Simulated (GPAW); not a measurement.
# TiO: single point with PBEsol

Crystal: TiO.

```
Ti O
1.0
     3.00943    0.00000    0.00000
    -1.50472    2.60625    0.00000
     0.00000    0.00000    2.93706
Ti O
1 1
Direct
  0.00000 0.00000 0.00000
  0.66667 0.33333 0.50000
```

The cell comes from a database or a generator and needn't be the stable form of this composition.

| Item | Value |
| --- | --- |
| Program | GPAW 26.7.0 |
| Task | single point |
| Functional | PBEsol |
| Potentials or basis | PAW data sets generated in the run's folder for this functional |
| Cutoff | 800 eV |
| Basis | pw |
| k mesh | 7 × 7 × 6 |
| Occupations | gaussian, width 0.05 eV |
| Spin | collinear spin, zero start |
| Starting moments | [0.0, 0.0] μB |
| Maxiter | 150 |

```yaml
Pressure: -32.7 GPa
Band_gap_on_the_k_mesh: none (metal or under the smearing width)
Net_moment: 0.00 μB per cell
```

Stress tensor (GPa, compression positive):
```
-33.98   0.00   0.00
  0.00 -33.98   0.00
  0.00   0.00 -30.02
```

Levels at points of the mesh, in eV from the Fermi level:
Spin up:
| k point | band 7 | band 8 | band 9 | band 10 | band 11 | band 12 |
| --- | --- | --- | --- | --- | --- | --- |
| (0.00, 0.00, 0.00) | -5.14 | -4.84 | -2.48 | 0.28 | 1.26 | 1.26 |
| (0.00, 0.00, 0.50) | -4.82 | -4.82 | -0.04 | -0.04 | 0.69 | 1.35 |
Spin down:
```csv
k point,band 6,band 7,band 8,band 9,band 10,band 11,band 12,band 13
"(0.00, 0.00, 0.00)",-5.14,-5.14,-4.84,-2.48,0.28,1.26,1.26,1.56
"(0.00, 0.00, 0.50)",-8.38,-4.82,-4.82,-0.04,-0.04,0.69,1.35,1.35
```

Run time: 53 s on 1 thread of Intel(R) Xeon(R) Processor @ 2.50GHz (Skylake/Cascade Lake), on a shared host, peak memory 0.17 GiB.

Caveat: the pressure on the cell as given is tens of GPa; semilocal functionals often make such compounds metallic where correlation or magnetic order opens a gap, which also shifts bond lengths.
